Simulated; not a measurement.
# Ta3Ge: further runs on a relaxed guess

The task, for Ta3Ge: see whether it has a gap, which orbitals make up the states near it and how charge is shared.

Program: an electronic-structure code. Level of theory: DFT PBE, scalar-relativistic, plane waves, PAW. These are calculated values, not measurements.

**1. The structure to begin with**

It takes space group Pm-3n (No. 223, cubic). Conventional cell: a = 5.175 Å, b = 5.175 Å, c = 5.175 Å, α = 90.00°, β = 90.00°, γ = 90.00°. Ta (site symmetry -4m2) is surrounded by 2 Ta at 2.59 Å and 4 Ge at 2.89 Å. Ge (site symmetry m-3) has 12 Ta at 2.89 Å as nearest neighbours.

As a file:

```cif
data_structure
_symmetry_space_group_name_H-M 'Pm-3n'
_symmetry_Int_Tables_number 223
_cell_length_a 5.1748
_cell_length_b 5.1748
_cell_length_c 5.1748
_cell_angle_alpha 90.000
_cell_angle_beta 90.000
_cell_angle_gamma 90.000
_cell_volume 138.57
loop_
_atom_site_label
_atom_site_type_symbol
_atom_site_symmetry_multiplicity
_atom_site_Wyckoff_symbol
_atom_site_fract_x
_atom_site_fract_y
_atom_site_fract_z
_atom_site_occupancy
Ta1 Ta 6 c 0.25000 0.00000 0.50000 1
Ge1 Ge 2 a 0.00000 0.00000 0.00000 1
```

The cell was relaxed beforehand at this level, from a database cell with other species swapped in; it is a trial structure. At a tolerance of 0.05 Å it has space group Pm-3n (No. 223); it has 17.32 Å³/atom, an uncorrected energy of -0.16 eV/atom over the elements.

**2. Static run: bands, density of states and charges**

The input, input.yaml:

```yaml
crystal:
  lattice:
    - [5.1747506892, 0.0, 0.0]
    - [0.0, 5.1747506892, 0.0]
    - [0.0, 0.0, 5.1747506892]
  atoms:
    - { symbol: Ta, position: [0.25, 0.0, 0.5] }
    - { symbol: Ta, position: [0.5, 0.75, 0.0] }
    - { symbol: Ta, position: [0.75, 0.0, 0.5] }
    - { symbol: Ta, position: [0.5, 0.25, 0.0] }
    - { symbol: Ta, position: [0.0, 0.5, 0.75] }
    - { symbol: Ta, position: [0.0, 0.5, 0.25] }
    - { symbol: Ge, position: [0.0, 0.0, 0.0] }
    - { symbol: Ge, position: [0.5, 0.5, 0.5] }
basis:
  ecutwfc: 420
kpoints:
  mp_grid: { grid: [8, 8, 8] }
  band_path:
    path:
      - [[0.0, 0.0, 0.0], [0.0, 0.5, 0.0], [0.5, 0.5, 0.0], [0.0, 0.0, 0.0], [0.5, 0.5, 0.5], [0.0, 0.5, 0.0]]
      - [[0.5, 0.5, 0.5], [0.5, 0.5, 0.0]]
    npoints: 14
hamiltonian:
  xc: pbe
scf:
  occupations: { method: gaussian, width: 0.1 }
  n_extra_bands: 20
output:
  forces: true
  stress: true
  eigenvalues: true
  populations: true
  dos: { projected: true, de: 0.02, nscf_kmesh: { grid: [10, 10, 10] } }
  bader: true
  write_density: true
  write_potential: true
  elf: true
  volumetric_format: npy
```

On the command line:

```sh
dft run input.yaml --threads 1 --pin off --max-ram 2560MiB --backend cpu --events-out ev --progress --plain --runs-dir out
```

The program printed:

```text
Warning: RAYON_NUM_THREADS=1 ignored (pool sized by the plan → 1); use --threads N
scf.n_extra_bands = 20 over 53 filled bands (N_el = 106.0): the run solves 73 bands
Engine: dft, aarch64-unknown-linux-gnu
Pseudopotentials: kind: paw
Pseudopotential: Ta, paw, valence charge 13, recommended cutoff 420 eV (normal), Ta.paw
Pseudopotential: Ge, paw, valence charge 14, recommended cutoff 420 eV (normal), Ge.paw
Functional definition: PBE
  parameter kappa = 0.804
  parameter beta = 0.06672455060314922
  exchange = pbe_x(kappa = kappa, mu = beta*pi^2/3)
  correlation = pbe_c(beta = beta)
Crystal: 8 atoms, lattice volume = 138.570 Å³
Basis set: ecut = 420 eV, 2721 PW (Γ), exchange–correlation on 72×72×72 points (8 copies of the dense FFT grid, shifted against one another)
Bands: 73, of which v1, the nominal top of the filled ones, is band 53 counted from 1 (52 counted from 0)
Symmetry: 48 space group operations
Space group: Pm-3n (ITA 223), of the structure as read, at distance tolerance 5.2e-5 Å
k-points: 35 of 512
Non-local potential: Ta, projectors of the file, l = 0: 3, l = 1: 2, l = 2: 2, l = 3: 1
Non-local potential: Ge, projectors of the file, l = 0: 2, l = 1: 2, l = 2: 3, l = 3: 1
PAW form: soft (Blöchl's): semilocal exchange-correlation on the pseudo side does not see the compensation charge
PAW one-centre angular grid: Ta, 590 points (default); XC on 64 Gauss nodes
PAW one-centre angular grid: Ge, 590 points (default); XC on 64 Gauss nodes
Initial density: superposition of atomic densities (neutral atoms: chi_scale 0, normalization atom), corrected by the library's trained network
Initial wavefunctions: pseudopotential atomic-orbital guess
Functional: x = pbe(κ = 0.804, μ = 0.2195149727645171), c = pbe(β = 0.06672455060314922)
SCF iter   1: F=—  HF=-68184.751729 eV  |F-HF|=—  |Δ(HF+E_count)|=         —  Δρ=5.45e-3  dr2=4.57e-2  ethr=1.77e-3  ⟨swp⟩=5.0  Hψ=9701  notcnv=0  defer=141
preconditioner: auto → Kerker (q_TF=auto, 2.609 Å⁻¹)  [metal: Δε(μ)=0.014 eV  Ē_g=6.730 eV  σ=0.100 eV  W_gap=0.08  n_scr=32 (ndim 8)  ℏωp=19.4 eV  f_vac=0.000  D(μ)=9.94/eV (n_scr^D=92)]
SCF iter   2: F=—  HF=-68184.740858 eV  |F-HF|=—  |Δ(HF+E_count)|=   1.09e-2  Δρ=3.16e-3  dr2=1.62e-2  ethr=4.31e-5  ⟨swp⟩=1.0  Hψ=2940  notcnv=0  defer=201
SCF iter   3: F=—  HF=-68184.735157 eV  |F-HF|=—  |Δ(HF+E_count)|=   5.70e-3  Δρ=3.93e-4  dr2=1.69e-4  ethr=1.52e-5  ⟨swp⟩=2.2  Hψ=2893  notcnv=0  defer=201
SCF iter   4: F=—  HF=-68184.735127 eV  |F-HF|=—  |Δ(HF+E_count)|=   3.03e-5  Δρ=8.42e-5  dr2=7.44e-6  ethr=1.60e-7  ⟨swp⟩=2.0  Hψ=3670  notcnv=0  defer=201
SCF iter   5: F=—  HF=-68184.735402 eV  |F-HF|=—  |Δ(HF+E_count)|=   2.75e-4  Δρ=3.09e-5  dr2=6.72e-7  ethr=7.02e-9  ⟨swp⟩=2.0  Hψ=3103  notcnv=0  defer=201
SCF iter   6: F=-68184.735401 eV  HF=-68184.735401 eV  |F-HF|=4.95e-8  |Δ(HF+E_count)|=   7.78e-7  Δρ=1.01e-5  dr2=9.45e-8  ethr=9.43e-11  ⟨swp⟩=13.3  Hψ=16922  notcnv=0
SCF 1 converged in 6 iterations: F = -68184.735401 eV  dr2 = 9.45e-8
NSCF: frozen V_eff on 86 k-points
NSCF: frozen V_eff on 56 k-points
SCF converged after 6 iterations
Free energy (F): -68184.735401 eV
Harris-Foulkes:  -68184.735401 eV  (|F-HF|=4.95e-8)
Internal energy: -68184.683925 eV  (E = F + TS)
E sigma→0 (E₀):  -68184.709663 eV
Entropy (-TS):   -0.051476 eV (-6.435 meV/atom)
Fermi energy:    17.823990 eV
--- Per-component energies (eV) ---
  E_band       = -740.905649
  E_kinetic    = 2424.343877
  E_local      = -7336.606073  (includes V_loc(G=0)·N_el)
  E_nonlocal   = 929.430139
  E_hartree    = 2955.849583
  E_xc         = -1464.221568
  E_vxc        = -1356.985851  (∫ρ·V_xc dr)
  E_paw        = -54424.871024  (= ΣΔE_a)
  E_vpaw       = -1312.787101  (= ΣTr[D̂ρ^β])
  E_aug_tail   = 0.001637  (compensation charges beyond the density's cutoff)
  E_ewald      = -11268.610497
  E_smearing   = -0.051476  (= −TS)
  E_closure    = -0.000000  (closes the sum)
  Σ components = -68184.735401   (vs F -68184.735401, Δ=0.00e0)
--- Forces (eV/Å), atoms counted from 1 ---
  atom   1  Ta     0.00000000    -0.00000000     0.00000000
  atom   2  Ta     0.00000000     0.00000000     0.00000000
  atom   3  Ta    -0.00000000     0.00000000     0.00000000
  atom   4  Ta    -0.00000000     0.00000000     0.00000000
  atom   5  Ta     0.00000000     0.00000000    -0.00000000
  atom   6  Ta    -0.00000000     0.00000000    -0.00000000
  atom   7  Ge     0.00000000     0.00000000     0.00000000
  atom   8  Ge     0.00000000    -0.00000000    -0.00000000
  max |Σ_I F_I| component: 8.10e-18 eV/Å
--- Stress (GPa, compression-positive) ---
        0.001726       0.000000       0.000000
        0.000000       0.001726       0.000000
        0.000000      -0.000000       0.001726
  P = ⅓ Tr σ = 0.0017 GPa (0.017 kbar)
--- Band table (eV; the first three rows and the last of 35) ---
  k-point 0: bands = ["-49.5900", "-49.5502", "-49.5502", "-49.3979", "-49.3979", "-49.3979", "-17.0698", "-17.0698", "-16.9158", "-16.3291", "-16.3291", "-16.3291", "-15.9587", "-15.9587", "-15.9587", "-15.9442", "-15.9442", "-15.9442", "-15.8450", "-15.8450", "-15.8450", "-15.1625", "-15.1625", "-15.1625", "-6.3965", "-6.3965", "-6.3923", "-6.3923", "-6.3826", "-6.3826", "-6.3826", "-6.3820", "-6.3820", "-6.3820", "7.0556", "8.8655", "13.6007", "13.6007", "13.6007", "14.0210", "14.0210", "14.1560", "14.1560", "14.1560", "14.8421", "15.5608", "15.5608", "15.5608", "16.4450", "17.1517", "17.1517", "17.1517", "17.7970", "17.7970", "18.3777", "21.1225", "21.1225", "21.1225", "21.3354", "21.3354", "22.3628", "22.3628", "22.5944", "22.6454", "22.6454", "22.6454", "22.8092", "22.8092", "22.8092", "23.4590", "23.4590", "23.4590", "24.1645"]
  k-point 1: bands = ["-49.5871", "-49.5513", "-49.5458", "-49.4042", "-49.3979", "-49.3979", "-17.0675", "-17.0365", "-16.8919", "-16.3270", "-16.3270", "-16.3123", "-15.9859", "-15.9859", "-15.9579", "-15.9544", "-15.9138", "-15.9138", "-15.8503", "-15.8503", "-15.8494", "-15.2412", "-15.1627", "-15.1627", "-6.3964", "-6.3961", "-6.3924", "-6.3922", "-6.3830", "-6.3830", "-6.3826", "-6.3821", "-6.3821", "-6.3820", "7.1543", "8.8383", "13.4336", "13.5299", "13.6317", "13.6317", "14.1213", "14.2055", "14.2055", "14.4264", "15.1747", "15.5666", "15.5666", "15.5668", "16.4861", "17.1459", "17.1689", "17.1689", "17.8297", "17.8329", "18.6578", "20.6517", "20.9984", "20.9984", "21.3130", "21.4365", "22.0305", "22.1583", "22.2716", "22.4436", "22.4436", "22.5648", "22.5648", "22.9341", "22.9391", "23.3837", "23.3837", "23.7479", "24.2872"]
  k-point 2: bands = ["-49.5803", "-49.5545", "-49.5320", "-49.4220", "-49.3979", "-49.3979", "-17.0606", "-17.0098", "-16.7512", "-16.3221", "-16.3221", "-16.2660", "-16.0095", "-16.0095", "-15.9972", "-15.9422", "-15.8842", "-15.8842", "-15.8618", "-15.8612", "-15.8612", "-15.4611", "-15.1631", "-15.1631", "-6.3961", "-6.3951", "-6.3929", "-6.3922", "-6.3843", "-6.3843", "-6.3826", "-6.3821", "-6.3821", "-6.3821", "7.4314", "8.7481", "12.8788", "12.9326", "13.6972", "13.6972", "14.3363", "14.3363", "14.5655", "15.0596", "15.5402", "15.6197", "15.6359", "15.6359", "16.6002", "17.1188", "17.1217", "17.1217", "17.8050", "17.8210", "19.4367", "19.8054", "20.7298", "20.7298", "21.3080", "21.3142", "21.6462", "21.8120", "21.8443", "21.9329", "21.9329", "22.3405", "22.3405", "23.1177", "23.1818", "23.1818", "23.2101", "24.0641", "24.4430"]
  k-point 34: bands = ["-49.4811", "-49.4811", "-49.4811", "-49.4811", "-49.4811", "-49.4811", "-16.2545", "-16.2545", "-16.2108", "-16.2108", "-16.2108", "-16.2108", "-16.2108", "-16.2108", "-15.9501", "-15.9501", "-15.9501", "-15.9501", "-15.9501", "-15.9501", "-15.9081", "-15.9081", "-15.9081", "-15.9081", "-6.3926", "-6.3926", "-6.3926", "-6.3926", "-6.3860", "-6.3860", "-6.3860", "-6.3860", "-6.3860", "-6.3860", "9.0046", "9.0046", "13.3550", "13.3550", "13.3550", "13.3550", "13.3550", "13.3550", "16.1644", "16.1644", "16.1644", "16.1644", "16.1644", "16.1644", "17.9136", "17.9136", "17.9136", "17.9136", "18.0218", "18.0218", "18.0218", "18.0218", "18.0218", "18.0218", "21.0566", "21.0566", "21.0566", "21.0566", "21.0566", "21.0566", "21.8839", "21.8839", "21.8839", "21.8839", "21.8839", "21.8839", "22.0660", "22.0660", "24.6842"]
--- Löwdin populations: 8 sites ---
  site symbol       q [e]
     0     Ta     12.7729
     1     Ta     12.7729
     2     Ta     12.7729
     3     Ta     12.7729
     4     Ta     12.7729
     5     Ta     12.7729
     6     Ge     14.3937
     7     Ge     14.3937
  spilling = 0.005425 (of n_electrons = 106.000000)
--- Bader charges: 8 sites ---
  site symbol  charge [e]  shift [e]
     0     Ta      0.3196     0.0000
     1     Ta      0.3197     0.0000
     2     Ta      0.3199     0.0000
     3     Ta      0.3197     0.0000
     4     Ta      0.3196     0.0000
     5     Ta      0.3197     0.0000
     6     Ge     -0.9590     0.0000
     7     Ge     -0.9590     0.0000
  estimated error of the sums over rays = 8.1e-4 e
```

It took 2.1 min on 1 thread of Arm Neoverse V2, shared host; peak memory 0.74 GiB.

Site by site:

```csv
atom,Löwdin electrons,Bader charge (e),Bader volume (Å³)
Ta1,12.77,+0.32,17.0
Ta2,12.77,+0.32,17.0
Ta3,12.77,+0.32,17.0
Ta4,12.77,+0.32,17.0
Ta5,12.77,+0.32,17.0
Ta6,12.77,+0.32,17.0
Ge7,14.39,-0.96,18.1
Ge8,14.39,-0.96,18.1
```

The Löwdin counts miss 0.58 of the 106 electrons, which the atomic orbitals do not span, so they are no charges.

From bands.tsv, the levels nearest the Fermi level at the path's corners, in eV from the Fermi level:

```tsv
point	band 50	band 51	band 52	band 53	band 54	band 55	band 56	band 57
Γ	-0.67	-0.67	-0.67	-0.03	-0.03	0.55	3.30	3.30
X	-1.18	-0.90	-0.90	-0.68	-0.68	1.91	1.91	2.87
M	0.04	0.04	0.45	0.45	0.77	0.80	0.80	0.93
Γ	-0.67	-0.67	-0.67	-0.03	-0.03	0.55	3.30	3.30
R	0.09	0.09	0.09	0.20	0.20	0.20	0.20	0.20
X	-1.18	-0.90	-0.90	-0.68	-0.68	1.91	1.91	2.87
R	0.09	0.09	0.09	0.20	0.20	0.20	0.20	0.20
M	0.04	0.04	0.45	0.45	0.77	0.80	0.80	0.93
```

States per cell in windows of 1 eV, from dos.tsv and pdos.tsv (zero at the Fermi level):

```
from  to  total  Ta 6s  Ta 5d  Ge 4p
  -8  -7   0.00   0.00   0.00   0.00
  -7  -6   0.04   0.01   0.01   0.01
  -6  -5   3.50   1.07   1.04   1.10
  -5  -4   2.92   0.55   1.30   0.96
  -4  -3   5.59   0.42   3.29   1.75
  -3  -2   6.46   0.41   4.92   0.91
  -2  -1   6.70   0.26   5.69   0.51
  -1   0   9.02   0.35   7.53   0.61
   0   1   3.28   0.06   2.94   0.11
   1   2   4.10   0.14   3.42   0.21
   2   3   5.49   0.30   4.33   0.32
   3   4   9.11   0.61   7.37   0.33
   4   5   9.60   0.60   7.86   0.41
```

A further 72 or so states lie below the table's range.

Density in a lattice plane of the grid's cell (edges 5.17 and 5.17 Å, at 0.000 of the third edge), which holds Ta and Ge.

Values in e/Å³, 12 rows by 12 columns:
```
 8.70  2.23  0.47  0.26  0.25  0.34  0.41  0.34  0.25  0.26  0.47  2.23
 0.62  0.47  0.30  0.23  0.23  0.27  0.30  0.27  0.23  0.23  0.30  0.47
 0.29  0.27  0.25  0.26  0.26  0.26  0.27  0.26  0.26  0.26  0.25  0.27
 0.27  0.32  0.76  1.26  0.77  0.35  0.30  0.35  0.77  1.26  0.76  0.32
 0.40  0.86  3.26  4.32  3.19  0.87  0.41  0.87  3.19  4.32  3.26  0.86
 0.52  1.46  4.26  3.30  4.26  1.46  0.52  1.46  4.26  3.30  4.26  1.46
 0.40  0.86  3.26  4.32  3.19  0.87  0.41  0.87  3.19  4.32  3.26  0.86
 0.27  0.32  0.76  1.26  0.77  0.35  0.30  0.35  0.77  1.26  0.76  0.32
 0.29  0.27  0.25  0.26  0.26  0.26  0.27  0.26  0.26  0.26  0.25  0.27
 0.62  0.47  0.30  0.23  0.23  0.27  0.30  0.27  0.23  0.23  0.30  0.47
 8.70  2.23  0.47  0.26  0.25  0.34  0.41  0.34  0.25  0.26  0.47  2.23
56.72  8.70  0.62  0.29  0.27  0.40  0.52  0.40  0.27  0.29  0.62  8.70
```
Columns run along the first of these edges and rows up along the second, over one cell in 12 and 12 even steps from the bottom left corner. Atoms in the plane (fractional): Ta at (0.25, 0.50), Ta at (0.75, 0.50), Ge at (0.00, 0.00).

ELF in the same plane.

Ten even steps from ' ' (0.01) to '@' (0.70):
```
    ..--++******++====++++++====++******++--..  
..::--==++####**++++++++++++++++++**####++==--::
====++++**##**************************##**++++==
********++++++++**####%%%%%%####**++++++++******
****++==::::::--==++##%%%%%%##++==--::::::==++**
++==::....::::::::--++##%%##++--::::::::....::==
==--::--++##%%##++----++**++----++##%%##++--::--
==--==##@@@@@@@@%%**====++====**%%@@@@@@@@##==--
====**@@@@**==++@@@@**==++==**@@@@++==**@@@@**==
++==##@@%%::  ::%%@@##==++==##@@%%::  ::%%@@##==
====**@@@@**==++@@@@**==++==**@@@@++==**@@@@**==
==--==##@@@@@@@@%%**====++====**%%@@@@@@@@##==--
==--::--++##%%##++----++**++----++##%%##++--::--
++==::....::::::::--++##%%##++--::::::::....::==
****++==::::::--==++##%%%%%%##++==--::::::==++**
********++++++++**####%%%%%%####**++++++++******
====++++**##**************************##**++++==
..::--==++####**++++++++++++++++++**####++==--::
    ..--++******++====++++++====++******++--..  
--    --++****++========++========++****++--    
```
Columns run along the first of these edges and rows up along the second, over one cell in 24 and 20 even steps from the bottom left corner. Atoms in the plane (fractional): Ta at (0.25, 0.50), Ta at (0.75, 0.50), Ge at (0.00, 0.00).

Both are smooth fields of the valence electrons: close to the nuclei they are not physical.

Outside the cores ELF peaks at 0.63 between the atoms, 1.8 Å from Ta; 0.52 beside Ge, off the lines to its neighbours, 1.3 Å from Ge.

**3. Changed: ecutwfc 450 eV**

The input, input.yaml:

```yaml
crystal:
  lattice:
    - [5.1747506892, 0.0, 0.0]
    - [0.0, 5.1747506892, 0.0]
    - [0.0, 0.0, 5.1747506892]
  atoms:
    - { symbol: Ta, position: [0.25, 0.0, 0.5] }
    - { symbol: Ta, position: [0.5, 0.75, 0.0] }
    - { symbol: Ta, position: [0.75, 0.0, 0.5] }
    - { symbol: Ta, position: [0.5, 0.25, 0.0] }
    - { symbol: Ta, position: [0.0, 0.5, 0.75] }
    - { symbol: Ta, position: [0.0, 0.5, 0.25] }
    - { symbol: Ge, position: [0.0, 0.0, 0.0] }
    - { symbol: Ge, position: [0.5, 0.5, 0.5] }
basis:
  ecutwfc: "450 eV"
kpoints:
  mp_grid: { grid: [8, 8, 8] }
hamiltonian:
  xc: pbe
scf:
  occupations: { method: gaussian, width: 0.1 }
output:
  forces: true
  eigenvalues: true
  stress: true
```

On the command line:

```sh
dft run input.yaml --threads 1 --pin off --max-ram 2560MiB --backend cpu --events-out ev --progress --plain --runs-dir out
```

The program printed, cut to the lines that bear on the results:

```text
Warning: RAYON_NUM_THREADS=1 ignored (pool sized by the plan → 1); use --threads N
[...]
[... 4 set-up lines as earlier in the session ...]
[...]
Crystal: 8 atoms, lattice volume = 138.570 Å³
Basis set: ecut = 450 eV, 2969 PW (Γ), exchange–correlation on 72×72×72 points (8 copies of the dense FFT grid, shifted against one another)
Bands: 64, of which v1, the nominal top of the filled ones, is band 53 counted from 1 (52 counted from 0)
[... 2 set-up lines as earlier in the session ...]
k-points: 35 of 512
[...]
SCF iter   1: F=—  HF=-68184.755336 eV  |F-HF|=—  |Δ(HF+E_count)|=         —  Δρ=5.44e-3  dr2=4.54e-2  ethr=1.77e-3  ⟨swp⟩=4.9  Hψ=8468  notcnv=0  defer=6
[...]
SCF converged after 6 iterations
Free energy (F): -68184.738907 eV
[...]
E sigma→0 (E₀):  -68184.713168 eV
Entropy (-TS):   -0.051478 eV (-6.435 meV/atom)
Fermi energy:    17.823898 eV
[...]
--- Forces (eV/Å), atoms counted from 1 ---
  atom   1  Ta     0.00000000    -0.00000000     0.00000000
  atom   2  Ta     0.00000000     0.00000000     0.00000000
  atom   3  Ta     0.00000000     0.00000000    -0.00000000
  atom   4  Ta    -0.00000000    -0.00000000     0.00000000
  atom   5  Ta    -0.00000000     0.00000000     0.00000000
  atom   6  Ta    -0.00000000     0.00000000     0.00000000
  atom   7  Ge    -0.00000000    -0.00000000     0.00000000
  atom   8  Ge     0.00000000    -0.00000000     0.00000000
[...]
--- Stress (GPa, compression-positive) ---
       -0.001906      -0.000000       0.000000
        0.000000      -0.001906       0.000000
        0.000000       0.000000      -0.001906
  P = ⅓ Tr σ = -0.0019 GPa (-0.019 kbar)
--- Band table (eV; the first three rows and the last of 35) ---
[...]
```

Run time: 19 s. Hardware: 1 thread of Arm Neoverse V2, shared host; peak memory 0.53 GiB.

```csv
run,ending,energy change,pressure (GPa),gap (eV),force (eV/Å),cycles,time
step 2,converged,0,0.0,0.00,0.00,6,2.1 min
variant,converged,-0.4 meV/atom,0.0,0.00,0.00,6,19 s
```

Changing the cutoff leaves the energy as it was (-0.4 meV/atom).

**4. Summary of results**

| quantity | value |
| --- | --- |
| gap | none (metal) |
| states at the Fermi level | 13.45 per eV per cell |
| Bader charges | Ta +0.32, Ge -0.96 e |

In words: Bands cross the Fermi level: a metal at this level of theory. Of the projected weight within 0.25 eV of the Fermi level, the largest part is Ta 5d (90 %). Bader charges reach 1.0 e, so charge transfer in this metal is moderate. Spin-orbit coupling is left out, which matters for the bands of Ta.
